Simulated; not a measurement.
Strain and the gap of TlI (CsCl type)

TlI built on the CsCl prototype, relaxed with r2SCAN. Space group Pm-3m (No. 221), cubic; a = 4.244 Å in the conventional setting, 38.22 Å³ an atom. Tl has 8 I at 3.68 Å; I has 8 Tl at 3.68 Å.

The axes x, y and z are those of this cell:
```xyz
2
Lattice="4.2441 0.0000 0.0000 0.0000 4.2441 0.0000 0.0000 0.0000 4.2441" Properties=species:S:1:pos:R:3 pbc="T T T"
Tl    0.0000    0.0000    0.0000
I     2.1221    2.1221    2.1221
```

Unstrained: PBE gives an indirect gap of 1.727 eV, from Γ–R (0.33 of the way from Γ) to R; the least direct gap is 2.042 eV at X. With r2SCAN the valence top lies at k = (0.169, 0.172, 0.172) and the conduction bottom at R, 2.070 eV higher; the smallest vertical gap, at X, is 2.479 eV. The HSE06 gap is indirect, 2.373 eV (k = (0.169, 0.172, 0.172) to R), below the direct gap of 2.678 eV at X. Meshes: PBE 6×6×6, r2SCAN 6×6×6, HSE06 4×4×4. Strains are changes of length per length. After each strain the atoms were relaxed again with r2SCAN within the symmetry that the strain leaves, so tilts or polar shifts that break it weren't tested; points keep the names that they have in the unstrained zone. (Simulation; spin polarisation is off.)

Changes of the least gap in eV (an overlap counts as a negative gap):

| strain | volume change (%) | space group | PBE | r2SCAN | HSE06 | energy rise, r2SCAN (meV/atom) |
| --- | --- | --- | --- | --- | --- | --- |
| isotropic -1.81 % on every length | -5.3 | Pm-3m | – | -0.192 | -0.238 | 7.8 |
| uniaxial +3.69 % along [111] | +3.7 | R-3m | – | +0.004 | +0.025 | 3.8 |
| uniaxial +5.07 % along x | +5.1 | P4/mmm | – | +0.067 | – | 10.2 |

Isotropic -1.81 % on every length. HSE06: the gap goes from 2.373 to 2.135 eV (-0.238 eV); the edges go from (0.169, 0.172, 0.172) → R to X → R. Stress change with r2SCAN, compression positive: xx +1.27, yy +1.27, zz +1.27 GPa.

Uniaxial +3.69 % along [111], other directions held. HSE06: the gap goes from 2.373 to 2.398 eV (+0.025 eV); the edges go from (0.169, 0.172, 0.172) → R to (0.154, 0.156, -0.201) → R. Stress change with r2SCAN, compression positive: xx -0.63, yy -0.63, zz -0.63, xy -0.09, xz -0.09, yz -0.09 GPa.

Uniaxial +5.07 % along x, other directions held. r2SCAN: the gap goes from 2.070 to 2.137 eV (+0.067 eV); the edges go from (0.169, 0.172, 0.172) → R to (0.198, 0.154, 0.154) → R. Stress change with r2SCAN, compression positive: xx -1.64, yy -0.49, zz -0.49 GPa.

Spin-orbit coupling is left out; in compounds of Pb, Bi, Tl or Hg it can lower a gap by up to about 1 eV, split its edges or invert the bands.

Where an edge lies off the special points, it is a point of the mesh or the k point where a search put PBE's edge or least direct gap, reused for the other functionals, whose own edges may lie a little apart.

Coordinates of k points refer to the reciprocal vectors of the primitive cell of the runs.

The meshes of the hybrids are coarse, so their gaps aren't converged to the digits shown.

Run times: 11 timed runs behind this (inputs of 2 atoms) needed 5.2 s to 2.9 min of wall time each (median 36 s), on 2 to 4 threads of Intel Xeon at 2.5 GHz (Skylake/Cascade Lake), where recorded. Of these: r2SCAN single point (4 runs), 5.2 to 12 s each on 2 to 4 threads; PBE band structure, 8.7 s on 2 threads; r2SCAN relaxation, 36 s on 2 threads; PBE relaxation, 37 s on 2 threads; HSE06 single point (3 runs), 63 s to 2.9 min each on 2 to 4 threads. Launch command of the longest: `dft run input.yaml --threads 2 --pin off --max-ram 2211MiB --backend cpu --events-out ev --progress --plain --runs-dir out`. The times give a sense of scale, and aren't a controlled comparison. Some hosts were shared with other jobs. The program was a development build.
